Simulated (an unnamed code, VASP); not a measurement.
**MgTe in VASP and in the unnamed code**

The input POSCAR:

```
MgTe
1.0
    0.0000000000      2.9754042756      2.9754042756
    2.9513035010      0.0000000000      2.9754042756
    2.9513035010      2.9754042756      0.0000000000
Mg Te
1 1
Direct
    0.0000000000      0.0000000000      0.0000000000
    0.5000000000      0.5000000000      0.5000000000
```

Contents of INCAR.step1:

```
SYSTEM = MgTe
PREC = Accurate
ENCUT = 520
ISMEAR = 0
SIGMA = 0.01
LREAL = .False.
LASPH = .True.
NELM = 100
NBANDS = 11
GGA = PE
ALGO = Normal
EDIFF = 1E-4
LWAVE = .True.
LCHARG = .False.
```

The input INCAR.step2:

```
SYSTEM = MgTe
PREC = Accurate
ENCUT = 520
EDIFF = 1E-6
ISMEAR = 0
SIGMA = 0.01
LREAL = .False.
LASPH = .True.
NELM = 100
ALGO = Normal
ISIF = 2
LWAVE = .False.
LCHARG = .True.
METAGGA = R2SCAN
LMIXTAU = .True.
LELF = .True.
LVHAR = .True.
NBANDS = 11
ISTART = 1
```

File KPOINTS:

```
regular mesh
0
Gamma
  8 8 8
  0 0 0
```

Input for the unnamed code:

```yaml
crystal:
  lattice:
    - [0.0, 2.9754042756, 2.9754042756]
    - [2.951303501, 0.0, 2.9754042756]
    - [2.951303501, 2.9754042756, 0.0]
  atoms:
    - { symbol: Mg, position: [0.0, 0.0, 0.0] }
    - { symbol: Te, position: [0.5, 0.5, 0.5] }
kpoints:
  mp_grid: { grid: [8, 8, 8] }
  band_path:
    path:
      - [0.0, 0.0, 0.0]
      - [0.5, 0.0, 0.5]
      - [0.625, 0.25, 0.625]
      - [0.375, 0.375, 0.75]
      - [0.5, 0.5, 0.5]
      - [0.5, 0.25, 0.75]
      - [0.0, -0.059896, 0.059896]
      - [0.0, 0.5, 0.5]
    npoints: 1
hamiltonian:
  xc: r2scan
scf:
  occupations: { method: fixed }
  n_extra_bands: 4
output:
  forces: true
  stress: true
  eigenvalues: true
```

Change from the starting cell: uniaxial_x strain -0.8%.

Alike in both runs: task single point; functional r2SCAN; k mesh 8 × 8 × 8; no spin polarisation.

|  | VASP | unnamed code |
| --- | --- | --- |
| version | VASP 6.6.1 | unnamed code |
| potentials or method | VASP PAW PBE potentials, release 64 (Mg, Te) | plane waves, PAW |
| plane-wave cutoff (eV) | 520 | 500 |
| occupations | gaussian, width 0.01 eV | fixed |
| valence electrons in the cell | 8 | 26 |

The unnamed code gave:

```
gap on the k mesh at the Fermi level (eV)       : 0.95
pressure (GPa)                                  : 0.4
largest component of the traceless stress (GPa) : 0.38
```

Q: Which values does VASP return?

A: gap on the k mesh at the Fermi level (eV): 0.92; pressure (GPa): 0.2; largest component of the traceless stress (GPa): 0.38.

The two sets of potentials don't hold the same shells in valence.

Caveats: the PAW data sets were made with another functional, which shifts forces and pressure a little (VASP); spin-orbit coupling is left out, which moves the levels of the heavy elements. A k mesh can miss the band edges.

Run times:

|  | VASP | unnamed code |
| --- | --- | --- |
| wall time | not given | 4.5 s |
| run on | 1 core | 4 threads |
| processor | Intel Xeon Platinum 8488C (Sapphire Rapids) | Arm Neoverse N1 |
| launch command | `mpirun -np 1 vasp_std > vasp.out` | `dft run input.yaml --threads 4 --pin off --max-ram 3686MiB --backend cpu --events-out ev --progress --plain --runs-dir out` |

Each time is that of a single run on a host shared with other jobs, which can slow it. A time includes anything else that the run computed. The unnamed code was a development build.
